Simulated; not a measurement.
**Two states of YbN**

```
Yb N
1.0
    -4.65960   -0.04822   -0.02267
     0.02267   -0.01321    4.60156
     2.38935    4.74795    2.29891
Yb N
4 4
Direct
  0.01320 0.94478 0.99226
  0.48821 0.53144 0.98579
  0.69423 0.74120 0.49046
  0.24644 0.25459 0.51207
  0.75967 0.21707 0.51108
  0.25899 0.75837 0.49871
  0.00135 0.49586 0.00216
  0.49606 0.01325 0.98965
```

Level: PBE, with U_eff = 4.67 eV on Yb f (all-electron-ortho-atomic projectors); 420 eV; 4×4×4 Γ-centred mesh; gaussian occupations (width 0.1623 eV); the program, fixed geometry.

State A: Yb1 up, Yb2 down, Yb3 down, Yb4 up (collinear spin). State B: Yb1 up, Yb2 up, Yb3 down, Yb4 down (collinear spin).

Question: Which state is lower, and how do they differ?

Answer: They are level within 1 meV an atom.

```
state  free energy (meV/atom)  largest moment in a small sphere (μB)  net moment (μB/cell)  gap on mesh (eV)  pressure (GPa)  largest force (eV/Å)
    A                     0.0                                   0.93                  0.00              0.27            22.4                  5.41
    B                     1.0                                   0.94                  0.01              0.25            22.4                  5.41
```

Origin: a strained cell with displaced atoms, so it need not be a known compound. Caveats: atoms or cell far from equilibrium; wide smearing; the gap is not wide against the smearing.

Run times: of two timed runs behind this (inputs of 8 atoms), the shorter needed 4.7 min of wall time and the longer 6.4 min, on one thread (processor not recorded). The program was a development build.
